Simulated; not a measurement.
# RbHO: the cost of one run

Program: an electronic-structure code. Level of theory: DFT PBE, scalar-relativistic, plane waves, PAW. These are calculated values, not measurements.

1 further run of the same task is left out (it didn't finish). Runs told in other sessions of the task aren't counted.

## (1) The system as given

The structure is orthorhombic, space group Cmc2_1 (No. 36). The conventional cell has a = 4.118 Å, b = 10.788 Å, c = 4.203 Å, α = 90.00°, β = 90.00°, γ = 90.00°. Rb (site symmetry m) has 4 H at 2.81 to 2.82 Å and 5 O at 2.85 to 3.04 Å in its first shell of neighbours. H (site symmetry m) is surrounded by 1 O at 0.98 Å. Around O (site symmetry m) lie 1 H at 0.98 Å.

Structure file:

```
Rb H O
1.0
     2.05890   -5.39404    0.00000
     2.05890    5.39404    0.00000
     0.00000    0.00000    4.20269
Rb H O
2 2 2
Direct
  0.63821 0.36179 0.26106
  0.36179 0.63821 0.76106
  0.96775 0.03225 0.39679
  0.03225 0.96775 0.89679
  0.90179 0.09821 0.23754
  0.09821 0.90179 0.73754
```

This is candidate A: structure listed in a database for this formula (Cmc2_1, No. 36).

(A quick probe on a coarse mesh, which set the mesh and smearing, is not shown.)

## (3) Full relaxation (candidate A)

Input file input.yaml:

```yaml
crystal:
  lattice:
    - [2.0588963, -5.39404481, 0.0]
    - [2.0588963, 5.39404481, 0.0]
    - [0.0, 0.0, 4.20268733]
  atoms:
    - { symbol: Rb, position: [0.63821008, 0.36178992, 0.2610599] }
    - { symbol: Rb, position: [0.36178992, 0.63821008, 0.7610599] }
    - { symbol: H, position: [0.96775165, 0.03224835, 0.39679226] }
    - { symbol: H, position: [0.03224835, 0.96775165, 0.89679226] }
    - { symbol: O, position: [0.9017909, 0.0982091, 0.23753985] }
    - { symbol: O, position: [0.0982091, 0.9017909, 0.73753985] }
basis:
  ecutwfc: 420
kpoints:
  mp_grid: { grid: [6, 6, 6] }
hamiltonian:
  xc: pbe
scf:
  occupations: { method: gaussian, width: 0.02 }
output:
  forces: true
  stress: true
  eigenvalues: true
relax:
  adjacent_minimum: "off"
  f_tol: 0.01
  max_steps: 80
  cell: { stress_tol: 0.05 }
```

Command:

```
$ dft run input.yaml --threads 1 --pin off --max-ram 2560MiB --backend cpu --events-out ev --progress --plain --runs-dir out
```

Q: Estimate wall time and peak memory on 1 thread of Arm Neoverse V1, shared host.

About 2.6 min, with a peak of 0.39 GiB.
